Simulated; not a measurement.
## Relaxing aluminium (bcc)

Method: DFT, PBE, plane waves (420 eV) with PAW, scalar-relativistic.

k-point mesh 14×14×14, Fermi-Dirac smearing 0.1 eV, no spin polarisation. Cell and atoms relax.

Starting structure:

```yaml
crystal:
  lattice:
    - [-1.607076888, 1.607076888, 1.607076888]
    - [1.607076888, -1.607076888, 1.607076888]
    - [1.607076888, 1.607076888, -1.607076888]
  atoms:
    - { symbol: Al, position: [0.0, 0.0, 0.0] }
hamiltonian:
  xc: pbe
  pseudopotentials:
    kind: paw
    paw:
      Al: "pseudopotentials/Al.paw"
basis:
  ecutwfc: 420
  fft_grid_basis: typed
kpoints:
  mp_grid: { grid: [14, 14, 14], shift: [0, 0, 0] }
magnetization:
  spin_polarized: false
scf:
  occupations: { method: fermi_dirac, width: 0.1 }
relax:
  max_steps: 60
  f_tol: 0.01
  cell: {}
output:
  write_density: true
  write_potential: true
  elf: true
  volumetric_format: npy
```

What cell does the relaxation end in?

Im-3m with a = 3.238 Å; 16.97 Å³ per atom against 16.60 at the start (2.2 %).

How much energy does the relaxation gain?

1.7 meV per atom.

Path of the relaxation (the plane waves are chosen anew near the end, which can shift the energy a little):

```csv
step,E − E(final) (meV/atom),V (Å³/atom),P (GPa),max force (eV/Å)
0,1.69,16.602,1.54,0.000
1,0.15,16.970,-0.05,0.000
2,0.00,16.970,-0.03,0.000
```

Timing: the PBE relaxation behind this took 3.5 s of wall time on one thread of Intel Xeon Platinum 8259CL (Skylake/Cascade Lake). Command: `dft run input.yaml --threads 1 --pin off --max-ram 3584MiB --backend cpu --events-out ev --progress --plain --runs-dir out`. The host was shared with other jobs. The program was a development build.
